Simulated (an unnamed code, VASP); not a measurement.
# Ga27N26 (V_N): VASP beside the unnamed code

One calculation is typed for both programs; each brings its own data sets. How far apart do they land? The cell is taken from a series of runs on this material, whose earlier steps may have relaxed, scaled, displaced or heated it; both programs get it as it stands.

Program: the unnamed code. Level of theory: plane waves, with VASP 6.6.1 beside it; r2SCAN. Results are calculated unless marked as measured.

## (1) The structure

The cell holds 53 atoms: 27 Ga and 26 N. Its edges and angles: a = 9.542 Å, b = 9.542 Å, c = 9.542 Å, α = 60.0°, β = 60.0°, γ = 60.0°. It derives from GaN (GaN (F-43m)). Nearest the centre at fractional (0.417, 0.417, 0.417): Ga15 at 1.79 Å, Ga23 at 1.80 Å, Ga17 at 1.84 Å, Ga14 at 1.86 Å, N33 at 3.12 Å, N48 at 3.13 Å, N43 at 3.18 Å, N35 at 3.19 Å. The cell carries charge −1.

As a file:

```xyz
53
Lattice="0.0000 6.7473 6.7473 6.7473 0.0000 6.7473 6.7473 6.7473 0.0000" Properties=species:S:1:pos:R:3 pbc="T T T"
Ga   13.4891    6.7454    6.7465
Ga    2.2458    8.9898    6.7479
Ga   11.2388    4.4988    6.7513
Ga    8.9918   13.4876    8.9967
Ga    4.4917    8.9898    8.9939
Ga    6.7357    4.5110    2.2701
Ga   11.2423    6.7486    4.4997
Ga    6.7442    2.2563    4.4968
Ga    8.9747    4.5142    4.5076
Ga    6.7432    8.9896    2.2511
Ga    8.9899    4.4932    8.9944
Ga    4.4871    6.7434    2.2613
Ga    8.9894    8.9897    4.4965
Ga    4.5621    4.5301    4.5604
Ga    6.6202    6.7314    4.6295
Ga    4.4919    2.2565    6.7479
Ga    6.6705    4.5459    6.6807
Ga    8.9836    6.7488    6.7558
Ga    6.7471    4.4991   11.2435
Ga    2.2580    6.7431    4.4929
Ga   11.2346    9.0073   11.2404
Ga    2.2664    4.5114    6.7395
Ga    4.6302    6.7325    6.6315
Ga    6.7540    9.0095    6.7581
Ga    4.5021    4.5138    8.9808
Ga    6.7524    6.7489    8.9892
Ga    8.9943    9.0092    8.9987
N     1.1210    1.1178    1.1258
N     3.3680    3.3673    1.1236
N     5.6157    5.6258    1.1256
N     3.3670    1.1180    3.3717
N     5.6195    3.3548    3.3573
N     7.8292    5.6495    3.4147
N     5.6193    1.1247    5.6239
N     7.8743    3.3686    5.6253
N    10.1185    5.6283    5.6282
N     1.1188    3.3672    3.3728
N     3.3630    5.6104    3.3677
N     5.6051    7.8833    3.3676
N     3.3558    3.3580    5.6215
N     7.8794    7.8887    5.6381
N     5.6183    3.3658    7.8818
N     7.8709    5.6161    7.8753
N    10.1160    7.8752    7.8777
N     1.1208    5.6257    5.6204
N     3.3650    7.8812    5.6127
N     5.6199   10.1282    5.6246
N     3.4101    5.6495    7.8339
N     5.6359    7.8915    7.8868
N     7.8774   10.1507    7.8802
N     5.6237    5.6282   10.1230
N     7.8746    7.8752   10.1222
N    10.1119   10.1505   10.1182
```

## (2) the unnamed code: single point, r2SCAN

The unnamed code runs on its PAW soft_1 files.

A single point takes one fixed geometry, so differences don't come from the geometry; what else differs is listed under the comparison.

Contents of input.yaml:

```yaml
crystal:
  checkpoint: "../qm1_M2.relax.run"
  host: checkpoint
total_charge: -1
basis:
  ecutwfc: 500
  xc_grid: 2
hamiltonian:
  xc: r2scan
  pseudopotentials: { kind: paw, paw: { folder: soft_1 } }
kpoints:
  mp_grid: { grid: [2, 2, 2], shift: [0.5, 0.5, 0.5] }
magnetization:
  spin_polarized: true
  initial_magnetization: 2
  spin_locking: { lock_magnetization: hard }
scf:
  occupations: { method: fixed }
  max_iter: 60
output:
  forces: true
  eigenvalues: true
  charged_corrections:
    epsilon: 6.0
    static_epsilon: 10.56
    defect_position: [0.416667, 0.416667, 0.416667]
  eigenstates: { localisation: true }
  populations: true
  efg: {}
checkpoint:
  read: "../qm1_M2.relax.run"
  write: "../qm1_M2.point.run"
  compress: false
  write_wavefunctions: false
  write_every: 100000
```

Launch:

```sh
> dft run input.yaml --threads 4 --pin off --max-ram 15073MiB --backend cpu --events-out ev --progress --plain --runs-dir out
```

Numbers of over 12 decimals in the logs are rounded to 6 here.

Output:

```text
Warning: This run holds its total moment fixed (magnetization.spin_locking.lock_magnetization: hard) and mixes its density by anderson or broyden (scf.mixing.algorithm, typed or taken by auto). Slabs with a fixed moment have converged under broyden above another state at the same moment, at the default mixing steps and at smaller ones, and under scf.lower_state_search: standard, light or off a state that such a mixer [...]
crystal.checkpoint: the structure is that of <dir>, a `relax` run, at its step 8: its result, under r2scan at a charge of -1 e; 53 atoms read, 0 with a starting moment; crystal.structure_sha256 for this input is
Engine: dft, x86_64-unknown-linux-gnu
Pseudopotentials: kind: paw
Pseudopotential: Ga, paw, valence charge 13, recommended cutoff 500 eV (meta_gga), soft_1/Ga.paw
Pseudopotential: N, paw, valence charge 5, recommended cutoff 500 eV (meta_gga), soft_1/N.paw
Functional definition: r2SCAN
  parameter k0 = 0.174
  parameter k1 = 0.065
  parameter a1 = 4.9479
  exchange = r2scan_x(k0 = k0, k1 = k1, a1 = a1)
  correlation = r2scan_c
Crystal: 53 atoms, lattice volume = 614.353 Å³
Basis set: ecut = 500 eV, 15593 PW (Γ), exchange–correlation on 144×144×144 points (8 copies of the dense FFT grid, shifted against one another)
Bands: 295, of which v1, the nominal top of the filled ones, is band 241 counted from 1 (240 counted from 0)
Symmetry: 1 space group operations
Space group: P1 (ITA 1), of the structure as read, at distance tolerance 8.5e-5 Å
Magnetic group: BNS 1.1 (UNI 1), of the structure as read, at distance tolerance 8.5e-5 Å
k-points: 4 of 8 (time reversal used)
Non-local potential: Ga, projectors of the file, l = 0: 2, l = 1: 2, l = 2: 3, l = 3: 1
Non-local potential: N, projectors of the file, l = 0: 2, l = 1: 2, l = 2: 1
PAW form: soft (Blöchl's): semilocal exchange-correlation on the pseudo side does not see the compensation charge
PAW frozen core: Ga, regenerated for the run's functional (the file was generated under x = pbe(κ = 0.804, μ = 0.219515), c = pbe(β = 0.066725))
PAW frozen core: N, regenerated for the run's functional (the file was generated under x = pbe(κ = 0.804, μ = 0.219515), c = pbe(β = 0.066725))
PAW one-centre angular grid: Ga, 590 points (default); XC on 160 Gauss nodes
PAW one-centre angular grid: N, 302 points (default); XC on 160 Gauss nodes
Initial density: read from a saved state, or passed on in memory by an earlier SCF of this step, an earlier step, the calling program or the single point that the run made first
Stability of the state it starts from, as read at its close in the collinear treatment: not read, because the mixer in use, unlike msr1, does not test its closes by its own steps (another_mixer); its run was given moments
Starting moments: Σ|m| = 2 μB on 53 of 53 sites; this step starts from the density that it was given
Initial wavefunctions: those read from a saved state, or passed on in memory by an earlier step or the calling program
Functional: x = r2scan, c = r2scan; τ floored in thin density (d = 2e-4 eV/Å³)
SCF iter   1: F=—  HF=-112360.992603 eV  |F-HF|=—  |Δ(HF+E_count)|=         —  Δρ=5.96e-7 (↑5.96e-7 ↓5.22e-7)  dr2=6.57e-9  dr2_τ=2.57e-11  dr2_m=3.29e-11  M=2.000 μB ∫|m|=2.186 μB  β_m=1.20  ethr=4.32e-12  ⟨swp⟩=3.5  Hψ=5828  notcnv=0
preconditioner: auto → Resta (q_TF=auto, 2.620 Å⁻¹)  ε∞=4.6  [insulator: Δε(μ)=0.022 eV  Ē_g=17.402 eV  n_scr=168 (ndim 8)  ℏωp=32.9 eV  f_vac=0.001  ε∞_Penn≈4.6]
spin=Collinear: Resta preconditioning applied to the charge; magnetization (m = ρ↑ − ρ↓) channel mixes plain (no charge-response kernel on spin).
SCF iter   2: F=-112360.992603 eV  HF=-112360.992603 eV  |F-HF|=4.99e-9  |Δ(HF+E_count)|=   4.86e-9  Δρ=4.45e-7 (↑4.45e-7 ↓4.25e-7)  dr2=4.25e-9  dr2_τ=1.42e-11  dr2_m=3.06e-12  M=2.000 μB ∫|m|=2.186 μB  ethr=1.36e-12  ⟨swp⟩=2.0  Hψ=4318  notcnv=0
SCF 1 converged in 2 iterations: F = -112360.992603 eV  dr2 = 4.25e-9
  greatest PAW one-centre occupation: 0.994 electrons in one spin orbital (limit 2), on the Ga atom at site 8 (counted from 0), in its partial waves of l = 2
this state was not tested for a lower state beside it, because the mixer in use, unlike msr1, does not test its closes by its own steps (another_mixer; see scf.mixing.algorithm and scf.lower_state_search)
SCF converged after 2 iterations
Magnetization: 2.0000 μB (242.0000 up, 240.0000 down)
Absolute magnetization: 2.1412 μB (∫|ρ↑−ρ↓|, with the PAW one-centre terms)
[...]
k-point 2 ↑: bands = [... 237 lower, 8.7367, 8.8900, 8.9714, 11.2650, 11.9021, 12.5505, 13.3302, 13.4759, ... 50 higher]
  k-point 3 ↓: bands = [... 237 lower, 8.8307, 9.0118, 9.0958, 12.1654, 12.6997, 12.8731, 13.4640, 13.6519, ... 50 higher]
--- Löwdin populations: 53 sites ---
  site symbol       q [e]    m [muB]
     0     Ga     12.1781     0.0013
     1      N      5.8147     0.0044
     2     Ga     12.1847     0.0200
     3      N      5.8160     0.0050
     4     Ga     12.1776     0.0004
     5      N      5.8163     0.0052
     6     Ga     12.1876     0.0145
     7      N      5.8153     0.0051
     8     Ga     12.1833     0.0186
     9      N      5.8067     0.0695
    10     Ga     12.1840     0.0031
    11      N      5.7944     0.0071
    12     Ga     12.1778     0.0010
    13      N      5.8161     0.0054
    14     Ga     12.1820     0.0033
    15      N      5.8037     0.0487
    16     Ga     12.1843     0.0039
    17      N      5.8163     0.0052
    18     Ga     12.1843     0.0200
    19      N      5.8160     0.0050
    20     Ga     12.1875     0.0203
    21      N      5.8064     0.0645
    22     Ga     12.1810     0.0025
    23      N      5.8068     0.0521
[...]
45     Ga     12.1790    -0.0007
    46      N      5.8142     0.0051
    47     Ga     12.1842     0.0039
    48      N      5.8163     0.0052
    49     Ga     12.1801     0.0011
    50      N      5.8148     0.0061
    51     Ga     12.1797     0.0000
    52      N      5.8140     0.0044
  spilling = 0.001704 (of n_electrons = 482.000000)
```

Wall time 73 s (4 threads of Intel Xeon 6975P-C (Granite Rapids), shared host); peak memory 4.7 GiB.

## (3) VASP: single point, r2SCAN

The same cell, functional and mesh now go to VASP, with its own data sets.

Lines of VASP's logs that name or quote its potential files are left out.

Contents of INCAR:

```
SYSTEM = Ga27N26
PREC = Accurate
ENCUT = 580
EDIFF = 1E-06
NELM = 200
ISMEAR = 0
SIGMA = 0.01
LREAL = Auto
ALGO = Normal
METAGGA = R2SCAN
LASPH = .TRUE.
NELECT = 482
NBANDS = 279
ISPIN = 2
MAGMOM = 0 0.01 0 0 0.01 0 0 -0 0 0.01 0.01 0 0.01 0.08 0.05 -0 0.07 -0 0 0 -0 0 0.05 -0 0 -0 0 0 0 0 0 0.06 0.01 0 0.04 0 0 0.05 0.04 0.06 0.06 0.04 0.05 0.01 0 0.04 0 0.01 0.06 0 0 0.01 0
LORBIT = 11
LWAVE = .FALSE.
LCHARG = .FALSE.
ISIF = 2
ISYM = 0
NUPDOWN = 2
GGA_COMPAT = .FALSE.
LMIXTAU = .TRUE.
```

Contents of POSCAR:

```
Ga27N26
1.0
    0.0000000000      6.7472908298      6.7472908298
    6.7472908298      0.0000000000      6.7472908298
    6.7472908298      6.7472908298      0.0000000000
Ga N
27 26
Direct
    0.0002053386      0.9996748014      0.9995094317
    0.9998091140      0.0002877574      0.3325519931
    0.0008412647      0.9997588253      0.6659134022
    0.9998408214      0.3335333050      0.9991171906
    0.9998124754      0.3331543670      0.3325467508
    0.0033591247      0.3330805270      0.6652002292
    0.0004469673      0.6664363141      0.9997525344
    0.0006639957      0.6658016009      0.3337361900
    0.0034881068      0.6645742923      0.6655480563
    0.3332809544      0.0003477756      0.9990399886
    0.3332901589      0.9997426832      0.3326304071
    0.3347755875      0.0003696162      0.6646478550
    0.3332390438      0.3331830170      0.9991092569
    0.3355784127      0.3403094738      0.3358214447
    0.3513090630      0.3348233498      0.6463346860
    0.3343897485      0.6656958247      0.0000422887
    0.3376278339      0.6525059376      0.3361117536
    0.3350206953      0.6662457091      0.6651971814
    0.6665964992      0.9997702129      0.0002025514
    0.6653061830      0.0005764640      0.3340747512
    0.6679070057      0.9980062039      0.6670489136
    0.6657838099      0.3330620896      0.0028392052
    0.6472054626      0.3356289777      0.3505985890
    0.6679463595      0.3336605979      0.6673364202
    0.6663801703      0.6646388356      0.0025999312
    0.6658761008      0.6663943723      0.3343626397
    0.6679441969      0.6657370063      0.6672885984
    0.0831930332      0.0836665123      0.0824777373
    0.0832085039      0.0833137966      0.4158524002
    0.0841632268      0.0826588065      0.7496277717
    0.0831886626      0.4165178138      0.0825037655
    0.0809655413      0.4166070784      0.4162473791
    0.0915141817      0.4145725172      0.7457812648
    0.0836856527      0.7498186156      0.0830022658
    0.0829649925      0.7507464875      0.4162921557
    0.0843259665      0.7498141941      0.7498275783
    0.4165529492      0.0833154189      0.0824921064
    0.4161040851      0.0830175819      0.4154000671
    0.4183787165      0.0807221295      0.7499892576
    0.4167368925      0.4164160045      0.0809441456
    0.4184945251      0.4171098141      0.7506703054
    0.4171537001      0.7509911199      0.0816798251
    0.4165006989      0.7506790223      0.4158479312
    0.4177165557      0.7498143256      0.7494473332
    0.7503172947      0.0826619918      0.0834481782
    0.7505880611      0.0812551234      0.4174599553
    0.7508929485      0.0827174216      0.7501895003
    0.7464697791      0.4145701442      0.0908326221
    0.7515873499      0.4172926317      0.4179944890
    0.7524162272      0.4154941101      0.7519953389
    0.7504855432      0.7498167305      0.0836621356
    0.7501341276      0.7500485841      0.4170289207
    0.7526572369      0.7469407626      0.7517255732
```

Contents of KPOINTS:

```
Points of the shifted mesh
8
Reciprocal
 0.2500000000  0.2500000000  0.2500000000 1
 0.2500000000  0.2500000000  0.7500000000 1
 0.2500000000  0.7500000000  0.2500000000 1
 0.2500000000  0.7500000000  0.7500000000 1
 0.7500000000  0.2500000000  0.2500000000 1
 0.7500000000  0.2500000000  0.7500000000 1
 0.7500000000  0.7500000000  0.2500000000 1
 0.7500000000  0.7500000000  0.7500000000 1
```

PAW data sets: Ga_d and N (PBE family, release 64).

Launch:

```sh
> export OMP_NUM_THREADS=3
> mpirun -np 1 vasp_std
```

Output:

```text
[banner, memory and clock lines left out]
running    1 mpi-ranks, on    1 nodes
[...]
Offloading initialized ...    1 GPUs detected
[...]
|                                                                             |
|               ----> ADVICE to this user running VASP <----                  |
|                                                                             |
|     You enforced a specific xc type in the INCAR file but a different       |
|     [... a line on the potential file left out ...]
|     I HOPE YOU KNOW WHAT YOU ARE DOING!                                     |
|                                                                             |

 LDA part: xc-table for (None), standard interpolation
 POSCAR, INCAR and KPOINTS ok, starting setup
[...]
entering main loop
       N       E                     dE             d eps       ncg     rms          rms(c)
DAV:   1     0.957678163912E+04    0.95768E+04   -0.18723E+05  9135   0.354E+03
DAV:   2     0.195900731122E+04   -0.76178E+04   -0.72672E+04  8928   0.103E+03
DAV:   3    -0.301396319289E+03   -0.22604E+04   -0.21328E+04 10440   0.356E+02
DAV:   4    -0.652376865206E+03   -0.35098E+03   -0.33921E+03  9584   0.137E+02
DAV:   5    -0.700361470240E+03   -0.47985E+02   -0.47370E+02 14976   0.491E+01BRMIX: very serious problems
 the old and the new charge density differ
 old charge density:   481.00000 new  482.00000
    0.372E+01
DAV:   6    -0.565111319133E+03    0.13525E+03   -0.16166E+02 13808   0.634E+01    0.112E+01
DAV:   7    -0.569580337703E+03   -0.44690E+01   -0.43200E+01 10168   0.197E+01    0.927E+00
DAV:   8    -0.569983192244E+03   -0.40285E+00   -0.57688E+00 10256   0.243E+01    0.351E+00
DAV:   9    -0.570154480199E+03   -0.17129E+00   -0.18039E+00 10680   0.993E+00    0.180E+00
[...]
DAV:  20    -0.570115537600E+03   -0.51793E-05   -0.51599E-06  8408   0.144E-02    0.353E-03
DAV:  21    -0.570115539965E+03   -0.23653E-05   -0.57332E-06  9096   0.903E-03    0.169E-03
DAV:  22    -0.570115539144E+03    0.82093E-06   -0.11783E-06  5472   0.664E-03
   1 F= -.57011554E+03 E0= -.57011553E+03  d E =-.279809E-04  mag=     2.0000
```

Hardware: 1 × NVIDIA H100 80GB HBM3 (shared with other runs) with 1 MPI rank × 3 threads of AMD EPYC 7R13 (Zen 3), shared host.

OUTCAR, selected parts (step 3):

```text
  FREE ENERGIE OF THE ION-ELECTRON SYSTEM (eV)
  ---------------------------------------------------
  free  energy   TOTEN  =      -570.1155391440 eV

  energy  without entropy=     -570.1155111631  energy(sigma->0) =     -570.11552515

 magnetization (x)
# of ion       s       p       d       tot
------------------------------------------
    1        0.000   0.000   0.000   0.001
    2        0.008   0.006   0.001   0.016
    3        0.000   0.000   0.000   0.000
    4        0.010   0.007   0.001   0.017
    5        0.008   0.008   0.004   0.019
    6       -0.000  -0.001   0.000  -0.001
    7        0.000   0.000   0.000   0.000
    8       -0.000  -0.001   0.000  -0.001
    9        0.000   0.000   0.000   0.001
   10        0.007   0.007   0.003   0.017
   11        0.007   0.007   0.003   0.017
   12       -0.000  -0.001   0.000  -0.001
   13        0.007   0.007   0.003   0.018
[...]
--------------------------------------------------
tot          0.516   0.719   0.075   1.311

[... 1 further part left out ...]
```

The run ends at a pressure of 3.65 GPa, with forces up to 0.39 eV/Å.

## (4) Comparison

Known differences besides the potentials themselves: VASP starts from the moments at which the unnamed code ended; VASP keeps PBE cores, the unnamed code makes them for the functional; fixed occupations in the unnamed code, narrow Gaussian smearing in VASP; the cutoff is 500 eV in the unnamed code and 580 eV in VASP (PREC = Accurate, projectors in real space); site moments are counted in spheres of each program's own size. Total energies have different zeros and are not compared.

The two programs side by side:

```tsv
quantity	unnamed code	VASP	difference
total moment, fixed by the input (μB)	2.00	2.00	0.00
moment on Ga14 (μB)	0.08	0.22	-0.14
moment on Ga17 (μB)	0.07	0.16	-0.10
moment on Ga15 (μB)	0.05	0.15	-0.11
moment on Ga23 (μB)	0.05	0.14	-0.09
moment on N32 (μB)	0.06	0.06	0.00
moment on N49 (μB)	0.06	0.06	0.00
moment on N40 (μB)	0.06	0.06	0.00
moment on N41 (μB)	0.06	0.05	0.00
```

Forces on 7 of the 53 atoms, those with the largest forces and the largest differences (eV/Å; atoms numbered as in POSCAR):

```tsv
atom	unnamed code x, y, z	VASP x, y, z
Ga9	-0.002, 0.001, 0.002	0.028, 0.061, -0.083
Ga14	-0.003, 0.001, -0.008	0.140, 0.077, -0.081
Ga15	-0.001, 0.001, 0.006	-0.030, -0.165, -0.187
Ga17	0.014, 0.015, 0.011	-0.209, 0.162, 0.190
Ga23	0.004, 0.001, -0.002	0.140, -0.270, 0.246
N35	0.000, -0.004, 0.002	-0.127, 0.112, 0.009
N46	-0.006, 0.002, 0.000	0.107, -0.079, -0.013
```

The forces differ by 59 meV/Å r.m.s., where the r.m.s. force is 0.004 eV/Å in the unnamed code and 0.059 eV/Å in VASP: the atoms lie near their places of rest in the unnamed code, so a percentage would say little (all taken over all components). The cell carries a charge of -1 e against a uniform background, so its pressure also hangs on how the neutralising background is counted, and in a defect's cell a gap may be the spacing between its levels. The two runs ended with unlike total or site moments, perhaps in different magnetic states; the other differences may follow from that, so they don't measure the programs' precision.

## (5) Results

| Item | Value |
| --- | --- |
| difference in moment on Ga14 (single point, r2SCAN) | -0.14 μB |
| r.m.s. force difference (single point, r2SCAN) | 59 meV/Å |

In words: The r.m.s. force difference is 59 meV/Å (single point, r2SCAN), beyond the 12 meV/Å picked in this series as the mark of a large difference. The runs of the single point, r2SCAN pair ended with unlike moments, so it says little about numerical agreement. By the marks of this series, far apart in the single point, r2SCAN pair: the r.m.s. force difference, 59 meV/Å. What causes the difference of the single point, r2SCAN pair stays open here. How closely two codes agree says nothing of how well the functional describes the real material.

[Lines on the potential files, build, host, timing and source positions are cut from VASP's logs without a mark.]

[Logs are printed without paths, hosts, clocks, repeated set-up lines and the standing remarks that a program may print on its own settings, such as how far it seeks lower states.]

[Hosts, paths, dates, database ids (printed as entryN), source tags and the programs' standing remarks are cut or masked in the printed files.]

[VASP runs that did not converge can be left out without a line of their own.]
